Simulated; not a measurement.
Level of theory: DFT PBE, scalar-relativistic, plane waves, PAW. Settings: cutoff 420 eV, Γ-centred meshes spaced at most about 0.3 Å⁻¹, and about 0.25 Å⁻¹ or finer for metals (2π included), Gaussian smearing. No spin polarisation.

Each guess is relaxed in cell and atoms at zero pressure, on a coarse mesh first where it starts far from rest and then on a converged one. The steps can't lower the symmetry of the start, but it can rise. Energies are static (0 K, no zero-point motion).

Two unrelaxed guesses for Al3H:

Guess 1.

```cif
data_structure
_symmetry_space_group_name_H-M 'Fm-3m'
_symmetry_Int_Tables_number 225
_cell_length_a 6.3739
_cell_length_b 6.3739
_cell_length_c 6.3739
_cell_angle_alpha 90.000
_cell_angle_beta 90.000
_cell_angle_gamma 90.000
_cell_volume 258.95
loop_
_atom_site_label
_atom_site_type_symbol
_atom_site_symmetry_multiplicity
_atom_site_Wyckoff_symbol
_atom_site_fract_x
_atom_site_fract_y
_atom_site_fract_z
_atom_site_occupancy
Al1 Al 4 b 0.50000 0.00000 0.00000 1
Al2 Al 8 c 0.25000 0.75000 0.75000 1
H1 H 4 a 0.00000 0.00000 0.00000 1
```

Guess 2.

```cif
data_structure
_symmetry_space_group_name_H-M 'P-6m2'
_symmetry_Int_Tables_number 187
_cell_length_a 2.9168
_cell_length_b 2.9168
_cell_length_c 9.1166
_cell_angle_alpha 90.000
_cell_angle_beta 90.000
_cell_angle_gamma 120.000
_cell_volume 67.17
loop_
_atom_site_label
_atom_site_type_symbol
_atom_site_symmetry_multiplicity
_atom_site_Wyckoff_symbol
_atom_site_fract_x
_atom_site_fract_y
_atom_site_fract_z
_atom_site_occupancy
Al1 Al 1 a 0.00000 0.00000 0.00000 1
Al2 Al 2 i 0.66667 0.33333 0.73091 1
H1 H 1 b 0.00000 0.00000 0.50000 1
```

Question: Do they relax into the same structure? If not, which is lower?

Answer: No. Guess 2 ends lower, by 195 meV/atom. Guess 1: Fm-3m at 16.2 Å³/atom → Fm-3m (BiF3 (D0_3) type) at 14.7 Å³/atom; Guess 2: P-6m2 at 16.8 Å³/atom → P-6m2 at 13.4 Å³/atom. Counting Al atoms around H (those within 1.25 times the shortest such distance or 1.15 times the sum of covalent radii; a plus sign parts nearer from farther groups; the shortest distance is added where it is long for a bond), the end of guess 1 has H 8+6 from 2.7 Å and the end of guess 2 has H 6 from 2.2 Å. End of guess 1. Conventional cell: a = 6.169 Å. Al on a site of symmetry m-3m is surrounded by 8 Al at 2.67 Å and 6 H at 3.08 Å; Al on a site of symmetry -43m is surrounded by 4 Al at 2.67 Å, 4 H at 2.67 Å and 6 Al at 3.08 Å; H has 8 Al at 2.67 Å and 6 Al at 3.08 Å (long contacts). End of guess 2. Conventional cell: a = 2.841 Å, c = 7.668 Å. Al on a site of symmetry -6m2 has 12 Al at 2.84–2.90 Å; Al on a site of symmetry 3m has 3 H at 2.18 Å and 10 Al at 2.84–2.90 Å; H has 6 Al at 2.18 Å.

Ends held by symmetry can be saddle points. Neither end is the lowest form computed: that has space group Pmmn (No. 59) and lies 60 meV/atom below the better end. Even the lowest of the cells shown lies +0.22 eV/atom against the elements. With hydrogen, zero-point motion can shift such differences by 10 meV/atom or more. Some candidate types were left out of the draw beforehand, so a known form may be missing.
